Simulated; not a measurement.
Method: DFT PBE, scalar-relativistic, plane waves, PAW, and for the lanthanide a 4f-in-core norm-conserving potential. Settings: cutoff 690 eV, Γ-centred meshes spaced at most about 0.3 Å⁻¹, and about 0.25 Å⁻¹ or finer for metals (2π included), Gaussian smearing. No spin polarisation.

Each guess is relaxed in cell and atoms at zero pressure, on a coarse mesh first where it starts far from rest and then on a converged one. The steps can't lower the symmetry of the start, but it can rise. Energies are static (0 K, no zero-point motion).

Two unrelaxed guesses for Tb3CdP:

A.

```yaml
crystal:
  lattice:
    - [5.13088, 0.00000, 0.00000]
    - [0.00000, 5.13088, 0.00000]
    - [0.00000, 0.00000, 5.13088]
  atoms:
    - { symbol: Tb, position: [0.50000, 0.50000, 0.00000] }
    - { symbol: Tb, position: [0.50000, 0.00000, 0.50000] }
    - { symbol: Tb, position: [0.00000, 0.50000, 0.50000] }
    - { symbol: Cd, position: [0.00000, 0.00000, 0.00000] }
    - { symbol: P, position: [0.50000, 0.50000, 0.50000] }
```

B.

```yaml
crystal:
  lattice:
    - [4.73150, 0.00000, 0.00000]
    - [0.00000, 4.73150, 0.00000]
    - [0.00000, 0.00000, 4.73150]
  atoms:
    - { symbol: Tb, position: [0.50000, 0.00000, 0.00000] }
    - { symbol: Tb, position: [0.00000, 0.50000, 0.00000] }
    - { symbol: Tb, position: [0.00000, 0.00000, 0.50000] }
    - { symbol: Cd, position: [0.00000, 0.00000, 0.00000] }
    - { symbol: P, position: [0.50000, 0.50000, 0.50000] }
```

Question: Where do they end, and which end is lower?

Answer: A ends lower, by 0.98 eV/atom. A: Pm-3m at 27.0 Å³/atom → Pm-3m (antiperovskite type) at 29.7 Å³/atom; B: Pm-3m at 21.2 Å³/atom → Pm-3m (antiperovskite type) at 33.9 Å³/atom. Counting Cd or Tb atoms around P (for each partner element, those within 1.25 times its shortest distance or 1.15 times the sum of covalent radii, where it is the nearest in units of that sum or under 1.3; the shortest distance is added where it exceeds 1.18 times the sum of covalent radii), the end of A has P 6 and the end of B has P 12 from 3.9 Å. End of A. Conventional cell: a = 5.293 Å. Tb has 2 P at 2.65 Å, 4 Cd at 3.74 Å and 8 Tb at 3.74 Å; Cd has 12 Tb at 3.74 Å; around P lie 6 Tb at 2.65 Å. End of B. Conventional cell: a = 5.534 Å. Tb has 2 Cd at 2.77 Å, 4 P at 3.91 Å and 8 Tb at 3.91 Å; around Cd lie 6 Tb at 2.77 Å; P has 12 Tb at 3.91 Å.

Ends held by symmetry can be saddle points.

The lanthanide is trivalent by construction, without f bands, f moments or other valences.
